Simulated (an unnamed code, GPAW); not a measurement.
# SnGeTe$_{2}$ with GLLB-SC from a Python script

These are simulated results from GPAW 26.7.0, not measurements. The cell was built from a prototype and was relaxed with r2SCAN in plane waves (unnamed code). It may be hypothetical. All runs are without spin polarisation.

It is trigonal, R-3m (No. 166); a = 4.362 Å, c = 21.444 Å in the conventional setting, 29.44 Å³ an atom. Around Ge lie 6 Te at 3.02 Å; around Sn lie 6 Te at 3.16 Å; around Te lie 3 Ge at 3.02 Å and 3 Sn at 3.16 Å.

GLLB-SC is a model potential. Its fundamental gap is the Kohn-Sham gap plus a derivative discontinuity, which the script evaluates at the band edges among the listed k points. Its total energy isn't variational and serves nothing here.

run.py reads:

```python
import json
from ase import Atoms
from gpaw import GPAW, PW, FermiDirac

atoms = Atoms(['Ge', 'Sn', 'Te', 'Te'],
              cell=[[2.180966, 1.259181, 7.147926], [-2.180966, 1.259181, 7.147926], [0.0, -2.518363, 7.147926]],
              scaled_positions=[[1.0, 0.0, 0.0], [0.5, 0.5, 0.5], [0.255792, 0.255792, 0.255792], [0.744208, 0.744208, 0.744208]],
              pbc=True)
calc = GPAW(mode=PW(400), xc='GLLBSC', kpts={'size': (4, 4, 4), 'gamma': True},
            occupations=FermiDirac(0.02), maxiter=100, legacy_gpaw=True, txt='gpaw.txt')
atoms.calc = calc
res = {'energy': atoms.get_potential_energy(force_consistent=True)}
res['electrons'] = calc.get_number_of_electrons()
res['k'] = calc.get_ibz_k_points().tolist()
res['levels'] = [calc.get_eigenvalues(kpt=i).tolist() for i in range(len(res['k']))]
points = [[0.0, 0.0, 0.0], [0.5, 0.5, 0.5], [0.812645, 0.187355, 0.5], [0.5, -0.187355, 0.187355], [0.5, 0.0, 0.0], [0.343677, -0.343677, 0.0], [0.656323, 0.0, 0.343677], [0.5, 0.0, 0.5], [0.0, 0.5, 0.5]]
bands = calc.fixed_density(kpts=points, symmetry='off', nbands=round(res['electrons']) // 2 + 6, convergence={'bands': -2}, txt='bands.txt')
res['points'] = [bands.get_eigenvalues(kpt=i).tolist() for i in range(len(points))]
homo, lumo = bands.get_homo_lumo()
potential = calc.hamiltonian.xc.response.calculate_discontinuity_potential(homo, lumo)
res['discontinuity'] = bands.hamiltonian.xc.response.calculate_discontinuity(potential)
json.dump(res, open('results.json', 'w'))
print('free energy (eV):', round(res['energy'], 5))
```

Command: `python run.py`.

The log gpaw.txt, trimmed of paths, versions and times, then the last line on the terminal. An iter line gives the energy in eV and the logarithms of the changes of orbitals (plane waves alone) and density (c: converged):

```
___ ___ ___ _ _ _
 |   |   |_  | | | |

 | | | | | . | | | |

 |__ |  _|___|_____|  26.7.0
 |___|_|

Input parameters:
  kpts: {gamma: True,
         size: (4, 4, 4)}
  maxiter: 100
  mode: {ecut: 400.0,
         name: pw}
  occupations: {fixmagmom: False,
                name: fermi-dirac,
                width: 0.02}
  xc: GLLBSC

System changes: positions, numbers, cell, pbc, initial_charges, initial_magmoms

Initialize ...

species:
  Ge:
    name:    Germanium
    Z:       32.0
    valence: 4
    core:    28
    charge:  0.0  # [|e|]
    compensation charges:
      type: gauss
      rc: 0.32  # [Å]
      lmax: 2
    cutoffs:
      filter: 1.77  # [Å]
      core: 3.42  # [Å]
    projectors
    | kind |    occ | energy [eV] | rcut [Å] |

    |------|--------|-------------|----------|

    |   4s |  2.000 |     -13.001 |    1.005 |

    |   4p |  2.000 |      -5.408 |    1.005 |

    |    s |        |      14.211 |    1.005 |

    |    p |        |      21.803 |    1.005 |

    |    d |        |       0.000 |    1.005 |

    Using partial waves for Ge as LCAO basis

  Sn:
    name:    Tin
    Z:       50.0
    valence: 14
    core:    36
    charge:  0.0  # [|e|]
    compensation charges:
      type: gauss
      rc: 0.38  # [Å]
      lmax: 2
    cutoffs:
      filter: 2.23  # [Å]
      core: 2.35  # [Å]
    projectors
    | kind |    occ | energy [eV] | rcut [Å] |

    |------|--------|-------------|----------|

    |   5s |  2.000 |     -11.581 |    1.201 |

    |   5p |  2.000 |      -5.035 |    1.270 |

    |   4d | 10.000 |     -27.256 |    1.185 |

    |    s |        |      15.630 |    1.201 |

    |    p |        |      22.176 |    1.270 |

    |    d |        |      -0.045 |    1.185 |

    Using partial waves for Sn as LCAO basis

  Te:
    name:    Tellurium
    Z:       52.0
    valence: 6
    core:    46
    charge:  0.0  # [|e|]
    compensation charges:
      type: gauss
      rc: 0.36  # [Å]
      lmax: 2
    cutoffs:
      filter: 2.09  # [Å]
      core: 3.17  # [Å]
    projectors
    | kind |    occ | energy [eV] | rcut [Å] |

    |------|--------|-------------|----------|

    |   5s |  2.000 |     -17.259 |    1.180 |

    |   5p |  4.000 |      -8.515 |    1.196 |

    |    s |        |       9.952 |    1.180 |

    |    p |        |      18.697 |    1.196 |

    |    d |        |       0.000 |    1.238 |

    Using partial waves for Te as LCAO basis

Reference energy: -594414.239078  # eV

Spin-paired calculation

Convergence criteria:
 Maximum [total energy] change in last 3 cyles: 0.0005 eV / valence electron
 Maximum integral of absolute [dens]ity change: 0.0001 electrons / valence electron
 Maximum integral of absolute [eigenst]ate change: 4e-08 eV^2 / valence electron
 Maximum number of scf [iter]ations: 100
 (Square brackets indicate name in SCF output, whereas a 'c' in
 the SCF output indicates the quantity has converged.)

Symmetries present (total): 4

  ( 1  0  0)  ( 0  1  0)  ( 0 -1  0)  (-1  0  0)
  ( 0  1  0)  ( 1  0  0)  (-1  0  0)  ( 0 -1  0)
  ( 0  0  1)  ( 0  0  1)  ( 0  0 -1)  ( 0  0 -1)

64 k-points: 4 x 4 x 4 Monkhorst-Pack grid + [1/8,1/8,1/8]
24 k-points in the irreducible part of the Brillouin zone
       k-points in crystal coordinates                weights
   0:     0.00000000    0.00000000    0.00000000          1/64
   1:     0.00000000    0.00000000    0.25000000          2/64
   2:     0.00000000    0.00000000    0.50000000          1/64
   3:     0.25000000   -0.25000000    0.00000000          2/64
   4:     0.25000000   -0.25000000    0.25000000          4/64
   5:     0.25000000   -0.25000000    0.50000000          2/64
   6:     0.25000000    0.00000000   -0.25000000          4/64
   7:     0.25000000    0.00000000    0.00000000          4/64
   8:     0.25000000    0.00000000    0.25000000          4/64
   9:     0.25000000    0.00000000    0.50000000          4/64
          ...
  23:     0.50000000    0.50000000    0.50000000          1/64

Wave functions: Plane wave expansion
  Cutoff energy: 400.000 eV
  Number of coefficients (min, max): 2129, 2158
  Pulay-stress correction: 0.000000 eV/Ang^3 (de/decut=0.000000)
  Using FFTW library
  ScaLapack parameters: grid=1x1, blocksize=None
  Wavefunction extrapolation:
    Improved wavefunction reuse through dual PAW basis

Occupation numbers: Fermi-Dirac:
  width: 0.0200  # eV

Eigensolver
   Davidson(niter=2)

Densities:
  Coarse grid: 35*35*35 grid
  Fine grid: 70*70*70 grid
  Total Charge: 0.000000

Density mixing:
  Method: separate
  Backend: msr1
  Linear mixing parameter: 0.05
  old densities: 10
  Width of damping distribution: 1.1
  Damping of long wavelength oscillations: 20

Hamiltonian:
  XC and Coulomb potentials evaluated on a 70*70*70 grid
  Using the GLLBSC Exchange-Correlation functional
  External potential:
    NoExternalPotential

XC parameters: GLLBSC functional being used consists of
  -----------------------------------------------------------------------
  | Weight | Module     | Description                                   |

  -----------------------------------------------------------------------
  |  1.000 | SCREENING  | GGA_X_PBE_SOL with 2 nearest neighbor stencil |

  |  1.000 | RESPONSE   | eps=0.0500 eV                                 |

  |  1.000 | XC         | GGA_C_PBE_SOL with 2 nearest neighbor stencil |

  -----------------------------------------------------------------------

Total number of cores used: 1

Number of atoms: 4
Number of atomic orbitals: 21
Number of bands in calculation: 21
Number of valence electrons: 30
Bands to converge: occupied

... initialized

Initializing position-dependent things.

Density initialized from atomic densities
Creating initial wave functions:
  21 bands from LCAO basis set
Positions:
   0 Ge     2.180966    1.259181    7.147926    ( 0.0000,  0.0000,  0.0000)
   1 Sn     0.000000   -0.000000   10.721889    ( 0.0000,  0.0000,  0.0000)
   2 Te    -0.000000   -0.000000    5.485147    ( 0.0000,  0.0000,  0.0000)
   3 Te     0.000000   -0.000001   15.958631    ( 0.0000,  0.0000,  0.0000)

Unit cell:
           periodic     x           y           z      points  spacing
  1. axis:    yes    2.180966    1.259181    7.147926    35     0.1063
  2. axis:    yes   -2.180966    1.259181    7.147926    35     0.1063
  3. axis:    yes    0.000000   -2.518363    7.147926    35     0.1063

  Lengths:   7.578588   7.578588   7.578588
  Angles:   33.450188  33.450188  33.450188

Effective grid spacing dv^(1/3) = 0.1401

iter:   1   -17.206090
iter:   2   -17.388115   -0.94  -1.27
iter:   3   -17.322133   -1.46  -1.22
iter:   4   -17.249716   -2.09  -1.42
iter:   5   -17.255941   -2.95  -1.48
iter:   6   -17.290556   -2.60  -1.60
iter:   7   -17.290167   -3.18  -2.11
iter:   8   -17.279597c  -4.24  -2.28
iter:   9   -17.280466c  -4.52  -2.62
iter:  10   -17.284814c  -5.16  -3.34
iter:  11   -17.286318c  -5.69  -3.28
iter:  12   -17.285346c  -5.38  -3.20
iter:  13   -17.290468c  -5.74  -3.43
iter:  14   -17.292637c  -6.01  -3.37
iter:  15   -17.291900c  -6.82  -3.97
iter:  16   -17.293041c  -7.48c -4.51c

Converged after 16 iterations.

Energy contributions relative to reference atoms: (reference = -594414.239078)

Kinetic:        +82.935453
Potential:      -77.197078
External:        +0.000000
XC:             -21.774416
Entropy (-ST):   -0.000004
Local:           -1.256997
SIC:             +0.000000
--------------------------
Free energy:    -17.293043
Extrapolated:   -17.293041

GLLBSC response reference energy: 5.96947 eV (from HOMO)

Showing only first 2 kpts
 Kpt  Band  Eigenvalues  Occupancy
  0    13      4.35757    2.00000
  0    14      5.96950    1.99958
  0    15      6.33410    0.00012
  0    16      6.47410    0.00000

  1    13      4.18784    2.00000
  1    14      5.24375    2.00000
  1    15      6.99419    0.00000
  1    16      7.83662    0.00000

Fermi level: 6.13894

Gap: 0.356 eV
Transition (v -> c):
  (s=0, k=0, n=14, [0.00, 0.00, 0.00]) -> (s=0, k=16, n=15, [0.50, 0.00, 0.50])
Direct/indirect transitions are different
Direct gap: 0.365 eV
Transition at: (s=0, k=0, n=14, [0.00, 0.00, 0.00])

free energy (eV): -17.29304
```

The gap in the log is over the mesh alone; results.json adds the listed points. GLLB-SC gives a gap of 0.52 eV (0.356 eV Kohn-Sham over the listed points plus 0.159 eV discontinuity). On the same cell, plane-wave PBE (unnamed code, 8×8×8 k points and the special points) gives a gap of 0.23 eV and r2SCAN a gap of 0.25 eV; on shared hosts these took about 17 and 42 core-seconds on the 4-atom cell. Spin-orbit coupling, left out in all these runs, can cut or reorder the gap by tenths of an eV, up to about 1 eV with Pb or Bi.

No spin-orbit coupling is included; it can move band edges with weight on the heavy atoms by tenths of an eV.
